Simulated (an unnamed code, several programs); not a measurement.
BiB₂Sb as one 4-atom ordering (P-4m2) on the zincblende lattice, relaxed with PBE in the unnamed code (plane waves, PAW): it is tetragonal, P-4m2 (No. 115); a = 3.813 Å, c = 5.390 Å in the conventional setting, 19.59 Å³ an atom. Sb has 4 B at 2.30 Å; B has 2 Sb at 2.30 Å and 2 Bi at 2.37 Å; Bi has 4 B at 2.37 Å. The cell was then scaled with its shape and fractional coordinates held, which makes it stiffer than a relaxed compression. The cell comes from a prototype generator: it can be a known phase or a hypothetical one. Spin polarisation is off.

```
V (Å³/atom)  E (meV/atom)
     18.416         21.13
     19.004          4.99
     19.592          0.00
     20.767         16.94
```

**Question.** Pass a cubic E = c₀ + c₁u + c₂u² + c₃u³, with u = V − 19.445 Å³, through these points.

**Answer.** c₀ = 0.29, c₁ = -4.063, c₂ = 14.361, c₃ = -1.3328 (meV and Å³).

**Question.** Where is the minimum, and what bulk modulus follows?

**Answer.** dE/du = 0 at u = +0.144, so V₀ = 19.59 Å³. B = V₀ d²E/dV² = 19.59 × (2c₂ + 6c₃u) = 19.59 × 27.568 = 540 meV/Å³, and 1 meV/Å³ is 0.16022 GPa: 87 GPa. A third-order Birch-Murnaghan fit to all five points gives 19.59 Å³ and 86 GPa.

**Question.** Predict the energy and the pressure at the withheld volume, 20.179 Å³.

**Answer.** With u = +0.734: E ≈ 4.52 meV and P = −dE/dV ≈ -2.38 GPa. The run gives 4.47 meV and, from its stress, -2.37 GPa.

Cost: 5 of the runs behind this (PBE single point; inputs of 4 atoms) took 2.7 to 2.9 s of wall time each (median 2.9 s), on 2 threads of Arm Neoverse V1. Launch command: `dft run input.yaml --threads 2 --pin off --max-ram 2764MiB --backend cpu --events-out ev --progress --plain --runs-dir out`. The hosts were shared, so the times are rough. The unnamed code was a development build.
